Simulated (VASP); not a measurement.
# Na2HO4 (Fd-3m) in VASP: single point with PBE

Aim: the single point of Na2HO4 with PBE.

All numbers are computed with VASP 6.6.1; they aren't measurements. Logs are shortened: lines on timing, memory, paths and dates and some standing lists are left out, and cuts for length are marked.

## Step 1: Starting point

It takes space group Fd-3m (No. 227, cubic). The conventional cell has a = 8.755 Å, b = 8.755 Å, c = 8.755 Å, α = 90.00°, β = 90.00°, γ = 90.00°. Around O (site symmetry 3m) lie 1 H at 1.71 Å. H (site symmetry -43m) has 4 O at 1.71 Å as nearest neighbours. Around Na (site symmetry -3m) lie 6 O at 2.30 Å.

The cell was built by a generator and needn't be a form met in nature.

## Step 2: Single point, PBE

INCAR

```
SYSTEM = Na2HO4
ALGO = Fast
EDIFF = 1E-6
ENCUT = 520
GGA = PE
ISIF = 2
ISMEAR = 1
LASPH = .TRUE.
LCHARG = .TRUE.
LELF = .TRUE.
LREAL = .FALSE.
LVHAR = .TRUE.
LWAVE = .FALSE.
NBANDS = 52
NELM = 100
PREC = Accurate
SIGMA = 0.2755
```

KPOINTS

```
k-points
0
G
  7 7 7
  0 0 0
```

POSCAR

```
Na2HO4
1.0
    0.0000000000      4.3776620000      4.3776620000
    4.3776620000      0.0000000000      4.3776620000
    4.3776620000      4.3776620000      0.0000000000
O H Na
8 2 4
Direct
    0.2622500000      0.2622500000      0.2622500000
    0.2867400000      0.7377500000      0.7377500000
    0.2622500000      0.2622500000      0.7132600000
    0.7377500000      0.2867400000      0.7377500000
    0.7132600000      0.2622500000      0.2622500000
    0.7377500000      0.7377500000      0.7377500000
    0.2622500000      0.7132600000      0.2622500000
    0.7377500000      0.7377500000      0.2867400000
    0.3750000000      0.3750000000      0.3750000000
    0.6250000000      0.6250000000      0.6250000000
    0.0000000000      0.0000000000      0.0000000000
    0.5000000000      0.0000000000      0.0000000000
    0.0000000000      0.0000000000      0.5000000000
    0.0000000000      0.5000000000      0.0000000000
```

Potentials or basis: VASP PAW PBE potentials, release 64 (O, H, Na_pv).

Run with:

```console
cat potpaw_PBE.64/O/POTCAR potpaw_PBE.64/H/POTCAR potpaw_PBE.64/Na_pv/POTCAR > POTCAR
mpirun -np 1 vasp_std > vasp.out
```

OUTCAR:

```text
SYSTEM = Na2HO4
   EDIFF = 1E-6
   ENCUT = 520
   GGA = PE
   ISIF = 2
   ISMEAR = 1
   LASPH = .TRUE.
   LREAL = .FALSE.
   NELM = 100
   PREC = Accurate

 ion  position               nearest neighbor table
   1  0.262  0.262  0.262-  12 2.30  13 2.30  14 2.30
   2  0.287  0.738  0.738-  13 2.30  14 2.30  11 2.30
   3  0.262  0.262  0.713-  12 2.30  14 2.30  11 2.30
   4  0.738  0.287  0.738-  12 2.30  13 2.30  11 2.30
   5  0.713  0.262  0.262-  13 2.30  14 2.30  11 2.30
   6  0.738  0.738  0.738-  12 2.30  13 2.30  14 2.30
   7  0.262  0.713  0.262-  12 2.30  13 2.30  11 2.30
   8  0.738  0.738  0.287-  12 2.30  14 2.30  11 2.30
   9  0.375  0.375  0.375-
  10  0.625  0.625  0.625-
  11  0.000  0.000  0.000-   2 2.30   3 2.30   4 2.30   5 2.30   7 2.30   8 2.30
  12  0.500  0.000  0.000-   3 2.30   4 2.30   7 2.30   8 2.30   1 2.30   6 2.30
  13  0.000  0.000  0.500-   2 2.30   4 2.30   5 2.30   7 2.30   6 2.30   1 2.30
  14  0.000  0.500  0.000-   2 2.30   3 2.30   5 2.30   8 2.30   6 2.30   1 2.30

  LATTYP: Found a face centered cubic cell.
 ALAT       =     8.7553240000

  Lattice vectors:

 A1 = (   0.0000000000,   4.3776620000,   4.3776620000)
 A2 = (   4.3776620000,   0.0000000000,   4.3776620000)
 A3 = (   4.3776620000,   4.3776620000,   0.0000000000)

Analysis of symmetry for initial positions (statically):
=====================================================================
 Subroutine PRICEL returns:
 Original cell was already a primitive cell.

 Routine SETGRP: Setting up the symmetry group for a
 face centered cubic supercell.

 Subroutine GETGRP returns: Found 12 space group operations
 (whereof 12 operations were pure point group operations)
 out of a pool of 48 trial point group operations.

The static configuration has the point symmetry D_3d.

Analysis of symmetry for dynamics (positions and initial velocities):
=====================================================================
 Subroutine PRICEL returns:
 Original cell was already a primitive cell.

 Routine SETGRP: Setting up the symmetry group for a
 face centered cubic supercell.

 Subroutine GETGRP returns: Found 12 space group operations
 (whereof 12 operations were pure point group operations)
 out of a pool of 48 trial point group operations.

The dynamic configuration has the point symmetry D_3d.

 Subroutine INISYM returns: Found 12 space group operations
 (whereof 12 operations are pure point group operations),
 and found     1 'primitive' translations

----------------------------------------------------------------------------------------

                                     Primitive cell

  volume of cell :     167.7864

  direct lattice vectors                    reciprocal lattice vectors
     0.000000000  4.377662000  4.377662000    -0.114216219  0.114216219  0.114216219
     4.377662000  0.000000000  4.377662000     0.114216219 -0.114216219  0.114216219
     4.377662000  4.377662000  0.000000000     0.114216219  0.114216219 -0.114216219

  length of vectors
     6.190948972  6.190948972  6.190948972     0.197828294  0.197828294  0.197828294

  position of ions in fractional coordinates (direct lattice)
     0.262250000  0.262250000  0.262250000
     0.286740000  0.737750000  0.737750000
     0.262250000  0.262250000  0.713260000
     0.737750000  0.286740000  0.737750000
     0.713260000  0.262250000  0.262250000
     0.737750000  0.737750000  0.737750000
     0.262250000  0.713260000  0.262250000
     0.737750000  0.737750000  0.286740000
     0.375000000  0.375000000  0.375000000
     0.625000000  0.625000000  0.625000000
     0.000000000  0.000000000  0.000000000
     0.500000000  0.000000000  0.000000000
     0.000000000  0.000000000  0.500000000
     0.000000000  0.500000000  0.000000000

  ion indices of the primitive-cell ions
   primitive index   ion index
                 1           1
                 2           2
                 3           3
                 4           4
                 5           5
                 6           6
                 7           7
                 8           8
                 9           9
                10          10
                11          11
                12          12
                13          13
                14          14

----------------------------------------------------------------------------------------

 KPOINTS: k-points

Automatic generation of k-mesh.
 Grid dimensions read from file:
 generate k-points for:    7    7    7

 Generating k-lattice:

  Cartesian coordinates                     Fractional coordinates (reciprocal lattice)
    -0.016316603  0.016316603  0.016316603     0.142857143  0.000000000  0.000000000
     0.016316603 -0.016316603  0.016316603     0.000000000  0.142857143  0.000000000
     0.016316603  0.016316603 -0.016316603     0.000000000  0.000000000  0.142857143

  Length of vectors
     0.028261185  0.028261185  0.028261185

  Shift w.r.t. Gamma in fractional coordinates (k-lattice)
     0.000000000  0.000000000  0.000000000

 Subroutine IBZKPT returns following result:
 ===========================================

 Found     44 irreducible k-points:

 Following reciprocal coordinates:
            Coordinates               Weight
  0.000000  0.000000  0.000000      1.000000
  0.142857  0.000000  0.000000      6.000000
  0.142857  0.142857  0.142857      2.000000
  0.285714  0.000000  0.000000      6.000000
  0.285714  0.285714  0.285714      2.000000
  0.428571  0.000000  0.000000      6.000000
[... 16 lines left out ...]
  0.285714  0.285714  0.000000      6.000000
  0.428571  0.285714  0.000000     12.000000
 [... further k-points ...]
   k-points           NKPTS =     44   k-points in BZ     NKDIM =     44   number of bands    NBANDS=     52
   number of dos      NEDOS =    301   number of ions     NIONS =     14
   total plane-waves  NPLWV = 110592
   dimension x,y,z NGX =    48 NGY =   48 NGZ =   48
   dimension x,y,z NGXF=    96 NGYF=   96 NGZF=   96
   ions per type =               8   2   4
   NGX,Y,Z   is equivalent  to a cutoff of  12.89, 12.89, 12.89 a.u.
   NGXF,Y,Z  is equivalent  to a cutoff of  25.78, 25.78, 25.78 a.u.
 SYSTEM =  Na2HO4
   PREC   = accura    normal or accurate (medium, high low for compatibility)
   ISTART =      0    job   : 0-new  1-cont  2-samecut
   ICHARG =      2    charge: 1-file 2-atom 10-const
   ISPIN  =      1    spin polarized calculation?
   LNONCOLLINEAR =      F non collinear calculations
   LSORBIT =      F    spin-orbit coupling
   LASPH  =      T    aspherical Exc in radial PAW
   ENCUT  =  520.0 eV  38.22 Ry    6.18 a.u.  11.51 11.51 11.51*2*pi/ulx,y,z
   NELM   =    100;   NELMIN=  2; NELMDL= -5     # of ELM steps
   EDIFF  = 0.1E-05   stopping-criterion for ELM
   LREAL  =      F    real-space projection
   EDIFFG = 0.1E-04   stopping-criterion for IOM
   NSW    =      0    number of steps for IOM
   IBRION =     -1    ionic relax: 0-MD 1-quasi-New 2-CG
   NFREE  =      0    steps in history (QN), initial steepest desc. (CG)
   ISIF   =      2    stress and relaxation
   ISYM   =      2    0-nonsym 1-usesym 2-fastsym
   POTIM  = 0.5000    time-step for ionic-motion
   TEBEG  =    0.0;   TEEND  =   0.0 temperature during run
   PSTRESS=    0.0 pullay stress
   NELECT =      78.0000    total number of electrons
   NUPDOWN=      -1.0000    fix difference up-down
   EMIN   =  10.00;   EMAX   =-10.00  energy-range for DOS
   EFERMI =   0.00;   METHOD = LEGACY
   ISMEAR =     1;   SIGMA  =   0.28  broadening in eV -4-tet -1-fermi 0-gaus
   EFERMI_NEDOS =   21; number of points for ismear=-14 and -15
   IALGO  =     68    algorithm
   IMIX   =      4    mixing-type and parameters
     AMIX     =   0.40;   BMIX     =  1.00
     AMIX_MAG =   1.60;   BMIX_MAG =  1.00
  volume/ion in A,a.u.               =      11.98        80.88
  Fermi-wavevector in a.u.,A,eV,Ry     =   1.268199  2.396549 21.882647  1.608329
  Thomas-Fermi vector in A             =   2.401307
   LORBIT       =      0    0 simple, 1 ext, 2 COOP (PROOUT), +10 PAW based schemes
   GGA     = PE    functional components
   LHFCALC =     F    Hartree Fock is set to
   AEXX    =    0.0000 exact exchange contribution
   IVDW    =     0    specifies the selected vdW correction
   LEPSILON=     F    determine dielectric tensor
   LRPA    =     F    only Hartree local field effects (RPA)
 non-spin polarized calculation
 RMM-DIIS sequential band-by-band and
 Methfessel and Paxton  Order N= 1 SIGMA  =   0.28
  energy-cutoff  :      520.00
  volume of cell :      167.79
 maximum number of plane-waves:      4573
 NGX is ok and might be reduce to    48
   NGX = 23   NGY = 23   NGZ = 23

 number of electron      77.9999997 magnetization

 Free energy of the ion-electron system (eV)
  ---------------------------------------------------
  ext. energy  EPLUGINS =         0.00000000
  ---------------------------------------------------
  free energy    TOTEN  =       -44.66800146 eV

  energy without entropy =      -44.45355260  energy(sigma->0) =      -44.59651851

 E-fermi :  -1.7080     XC(G=0):  -9.1427

 val. band max:       -1.7100101628   @ k =   0.4286   0.2857   0.1429
 cond. band min:      -1.7054052264   @ k =   0.4286   0.4286   0.0000
 fundamental gap:      0.0046049364
 Fermi energy:        -1.7080349653

 k-point     1 :       0.0000    0.0000    0.0000
  band No.  band energies     occupation
      1     -22.1328      2.00000
      2     -21.9879      2.00000
      3     -21.9879      2.00000
      4     -21.9879      2.00000
      5     -21.8552      2.00000
      6     -21.8552      2.00000
[... 43 lines left out ...]
     50      10.2510      0.00000
     51      10.2548      0.00000
[... 1240 lines left out ...]
     50      10.1960      0.00000
     51      10.3378      0.00000

 [... further k-points ...]

 [bands above 51 left out]

------------------------ aborting loop because EDIFF is reached ----------------------------------------

  FORCE on cell =-STRESS in cart. coord.  units (eV):
  Direction    XX          YY          ZZ          XY          YZ          ZX
  --------------------------------------------------------------------------------------
  -------------------------------------------------------------------------------------
  Total       -4.0341921     -4.0341921     -4.0341921     -0.0000999     -0.0000999     -0.0000999
  in kB      -38.5221467    -38.5221467    -38.5221467     -0.0009542     -0.0009542     -0.0009542
  external PRESSURE =     -38.5221467 kB  Pullay stress =       0.0000000 kB

 VOLUME and BASIS-vectors are now :
 -----------------------------------------------------------------------------
  energy-cutoff  :      520.00
  volume of cell :      167.79
      direct lattice vectors                 reciprocal lattice vectors
     0.000000000  4.377662000  4.377662000    -0.114216219  0.114216219  0.114216219
     4.377662000  0.000000000  4.377662000     0.114216219 -0.114216219  0.114216219
     4.377662000  4.377662000  0.000000000     0.114216219  0.114216219 -0.114216219

 POSITION                                       TOTAL-FORCE (eV/Angst)
 -----------------------------------------------------------------------------------
      2.29608      2.29608      2.29608         0.939596      0.939596      0.939596
      6.45924      4.48487      4.48487        -0.939507      0.939505      0.939505
      4.27045      4.27045      2.29608        -0.939505     -0.939505      0.939507
      4.48487      6.45924      4.48487         0.939505     -0.939507      0.939505
      2.29608      4.27045      4.27045         0.939507     -0.939505     -0.939505
      6.45924      6.45924      6.45924        -0.939596     -0.939596     -0.939596
      4.27045      2.29608      4.27045        -0.939505      0.939507     -0.939505
      4.48487      4.48487      6.45924         0.939505      0.939505     -0.939507
      3.28325      3.28325      3.28325        -0.000121     -0.000121     -0.000121
      5.47208      5.47208      5.47208         0.000121      0.000121      0.000121
      0.00000      0.00000      0.00000         0.000000     -0.000000      0.000000
      0.00000      2.18883      2.18883         0.000000     -0.000000      0.000000
      2.18883      2.18883      0.00000         0.000000     -0.000000      0.000000
      2.18883      0.00000      2.18883         0.000000     -0.000000      0.000000
 -----------------------------------------------------------------------------------
    total drift:                               -0.000000     -0.000000      0.000000

  FREE ENERGIE OF THE ION-ELECTRON SYSTEM (eV)
  ---------------------------------------------------
  free  energy   TOTEN  =       -44.6680014648 eV

  energy  without entropy=      -44.4535525951  energy(sigma->0) =      -44.59651851
```

Wall time 13 min (1 thread of AMD EPYC 7R43 (Zen 3), shared host); peak memory 0.43 GiB.

Results:

```yaml
Free_energy: -44.6680 eV
Pressure: -3.9 GPa
Largest_force: 1.627 eV/Å
Band_gap_on_the_k_mesh: none (metal or under the smearing width)
```

Forces on the atoms (eV/Å):
```
O    0.940  0.940  0.940
O   -0.940  0.940  0.940
O   -0.940 -0.940  0.940
O    0.940 -0.940  0.940
O    0.940 -0.940 -0.940
O   -0.940 -0.940 -0.940
O   -0.940  0.940 -0.940
O    0.940  0.940 -0.940
H    0.000  0.000  0.000
H    0.000  0.000  0.000
Na   0.000  0.000  0.000
Na   0.000  0.000  0.000
Na   0.000  0.000  0.000
Na   0.000  0.000  0.000
```

Levels at points of the mesh, in eV from the Fermi level:
```tsv
k point	band 35	band 36	band 37	band 38	band 39	band 40	band 41	band 42	band 43	band 44
(0.00, 0.00, 0.00)	-0.07	-0.07	0.03	0.03	0.15	0.15	0.15	0.36	0.36	0.36
```

Caveat: forces of over 1 eV/Å show positions far from the minimum, so gaps and moduli don't describe the material at rest.
